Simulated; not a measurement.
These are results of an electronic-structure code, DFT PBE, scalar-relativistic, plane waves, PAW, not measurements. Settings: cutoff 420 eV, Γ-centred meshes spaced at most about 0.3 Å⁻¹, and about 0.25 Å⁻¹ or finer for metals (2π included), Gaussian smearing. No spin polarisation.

Each guess is relaxed in cell and atoms at zero pressure, on a coarse mesh first where it starts far from rest and then on a converged one. The steps can't lower the symmetry of the start, but it can rise. Energies are static (0 K, no zero-point motion).

Two unrelaxed guesses for Cd3TeO2:

A.

```yaml
crystal:
  lattice:
    - [2.86044, 1.65147, 4.18184]
    - [-2.86044, 1.65147, 4.18184]
    - [0.00000, -3.30295, 4.18184]
  atoms:
    - { symbol: Cd, position: [0.50000, 0.00000, 0.00000] }
    - { symbol: Cd, position: [0.00000, 0.50000, 0.00000] }
    - { symbol: Cd, position: [0.00000, 0.00000, 0.50000] }
    - { symbol: Te, position: [0.00000, 0.00000, 0.00000] }
    - { symbol: O, position: [0.37115, 0.37115, 0.37115] }
    - { symbol: O, position: [0.62885, 0.62885, 0.62885] }
```

B.

```yaml
crystal:
  lattice:
    - [6.33897, 0.00000, 0.00000]
    - [-3.16948, 5.48971, 0.00000]
    - [0.00000, 0.00000, 3.46379]
  atoms:
    - { symbol: Cd, position: [0.00000, 0.50000, 0.50000] }
    - { symbol: Cd, position: [0.50000, 0.00000, 0.50000] }
    - { symbol: Cd, position: [0.50000, 0.50000, 0.50000] }
    - { symbol: Te, position: [0.00000, 0.00000, 0.00000] }
    - { symbol: O, position: [0.66667, 0.33333, 0.00000] }
    - { symbol: O, position: [0.33333, 0.66667, 0.00000] }
```

Question: Which guess leads to the lower structure, and by how much?

Answer: B ends lower, by 41 meV/atom. A: R-3m at 19.8 Å³/atom → R-3m at 30.9 Å³/atom; B: P6/mmm at 20.1 Å³/atom → P6/mmm at 18.4 Å³/atom. Counting O or Te atoms around Cd (for each partner element, those within 1.25 times its shortest distance or 1.15 times the sum of covalent radii, where it is the nearest in units of that sum or under 1.3), the end of A has Cd 4 and the end of B has Cd 8. End of A. Conventional cell: a = 6.663 Å, c = 14.484 Å. Cd has 2 O at 2.14 Å and 2 Te at 3.09 Å; Te is surrounded by 6 Cd at 3.09 Å and 2 O at 3.35 Å; O is surrounded by 3 Cd at 2.14 Å and 1 Te at 3.35 Å. End of B. Conventional cell: a = 6.366 Å, c = 3.142 Å. Cd has 4 O at 2.42 Å, 6 Cd at 3.14–3.18 Å and 4 Te at 3.55 Å; around Te lie 2 Te at 3.14 Å and 12 Cd at 3.55 Å; O has 6 Cd at 2.42 Å.

Ends held by symmetry can be saddle points. These runs have no spin–orbit coupling, which can matter for Te.
